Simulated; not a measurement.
## Pressure against volume in AgF

The cell was found from a structure generator's guess, not taken from experiment.

All numbers below come from DFT PBE, scalar-relativistic, plane waves, PAW. Cutoff 420 eV, Γ-centred 18×18×18 mesh (2-atom cell), Gaussian smearing of 0.10 eV, no spin polarisation.

```cif
data_structure
_symmetry_space_group_name_H-M 'Pm-3m'
_symmetry_Int_Tables_number 221
_cell_length_a 3.0355
_cell_length_b 3.0355
_cell_length_c 3.0355
_cell_angle_alpha 90.000
_cell_angle_beta 90.000
_cell_angle_gamma 90.000
_cell_volume 27.97
loop_
_atom_site_label
_atom_site_type_symbol
_atom_site_symmetry_multiplicity
_atom_site_Wyckoff_symbol
_atom_site_fract_x
_atom_site_fract_y
_atom_site_fract_z
_atom_site_occupancy
Ag1 Ag 1 a 0.00000 0.00000 0.00000 1
F1 F 1 b 0.50000 0.50000 0.50000 1
```

The cell was set to several volumes, with shape and atoms relaxed at each where symmetry leaves them free. Pressure is positive in compression, and energies count from the lowest row. No row has a gap on its mesh.

```
row  V (Å³/atom)  P (GPa)  ΔE (meV/atom)
  1       12.306    13.26           60.5
  2       12.726        ?              ?
  3       13.146     5.35           13.1
  4       13.565     2.40            3.0
  5       13.985    -0.03            0.0
  6       14.404    -2.03            2.8
  7       14.824    -3.68           10.3
  8       15.383    -5.42           26.3
```

Question: Find B = −V·ΔP/ΔV from rows 4 and 6 and from rows 1 and 3, and from the two its slope B′ and its value B0 at zero pressure.

Answer: Rows 4 and 6 give −(13.565 + 14.404)/2 × (-2.03 − (2.40))/(14.404 − 13.565) = 73.8 GPa at a mean pressure of 0.19 GPa. Rows 1 and 3 give −(12.306 + 13.146)/2 × (5.35 − (13.26))/(13.146 − 12.306) = 119.8 GPa at a mean pressure of 9.30 GPa. So B′ = (119.8 − 73.8)/(9.30 − (0.19)) = 5.05 and B0 = 73.8 − 5.05 × (0.19) = 72.8 GPa. A third-order Birch–Murnaghan fit to all the energies gives B0 = 73.5 GPa and B′ = 5.4.

Question: Estimate the pressure and energy of row 2.

Answer: From row 5, V0 = 13.985 × (1 + (-0.03)/72.8) = 13.979 Å³/atom. Murnaghan's form P = (B0/B′)·[(V0/V)^B′ − 1] gives (72.8/5.05) × [(13.979/12.726)^5.05 − 1] = 8.75 GPa; the computed pressure is 8.92 GPa, so the estimate is off by -0.17 GPa. The work of compression from row 3, with the mean of the two pressures, gives ΔE = 13.1 + (8.75 + 5.35)/2 × (13.146 − 12.726)/160.2 × 1000 = 31.6 meV/atom (1 eV/Å³ = 160.2 GPa); the computed value is 31.6 meV/atom.

The zero gap may come from the functional, which often closes small gaps. All volumes keep the k mesh of the relaxed cell. Symmetry constrained the relaxation, so the result can be a saddle point.

Wall-clock times with 2 atoms in the input, where recorded: PBE single point (7 runs), 2.1 to 3.2 s each; PBE cell relaxation, 6.4 s. They ran on one thread of Intel Xeon 6975P-C (Granite Rapids). Launch command: `dft run input.yaml --threads 1 --pin off --max-ram 3072MiB --backend cpu --events-out ev --progress --plain --runs-dir out`. This isn't a like-for-like benchmark. The hosts were shared with other jobs. The program was a development build.
